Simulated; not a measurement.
**Structures of KH₂: which is lowest?**

Plane-wave DFT with scalar-relativistic PAW potentials, cutoff 420 eV, Γ-centred meshes chosen by cell and gap, Gaussian smearing with energies taken to zero width. Every cell was relaxed (cell and atoms) in a run of its own, within the symmetry of its start. Functional: PBE.

Relaxed structures (starts from databases or built by putting these elements on another compound's sites):
A. C2/m, 6 atoms in the computed cell, a = 7.874 Å, b = 5.112 Å, c = 5.653 Å, β = 91.9°; sites (symmetry × multiplicity) K m × 4, H m × 4 + m × 4; start: built
B. I4/mmm, 3 atoms in the computed cell, a = 5.060 Å, c = 3.426 Å; sites (symmetry × multiplicity) K 4/mmm × 2, H -4m2 × 4; start: built

Rank them by energy. Could pressure change the order?

```tsv
structure	group	E − E(lowest) (meV/atom)	V (Å³/atom)	gap on mesh (eV)
A	C2/m	0.0	18.95	3.24
B	I4/mmm	444	14.62	0.00
```

A is lowest, 444 meV/atom under B. B is denser by 4.33 Å³/atom, so pressure favours it: ΔE/ΔV, with ΔE in eV and 1 eV/Å³ = 160.2 GPa, gives about 16 GPa for equal enthalpy if both cells were rigid; at such pressures compression changes ΔV much, so this is a scale only. Other structures may lie lower than all of these, and vibrations aren't counted.

Cost: 3 timed runs behind this (PBE cell relaxation; inputs of 3 to 6 atoms) took 21 to 51 s of wall time each, on one thread of Arm Neoverse N1 or Arm Neoverse V1. Launch command: `dft run input.yaml --threads 1 --pin off --max-ram 2560MiB --backend cpu --events-out ev --progress --plain --runs-dir out`. The hosts were shared, so the times are rough. The program was a development build.
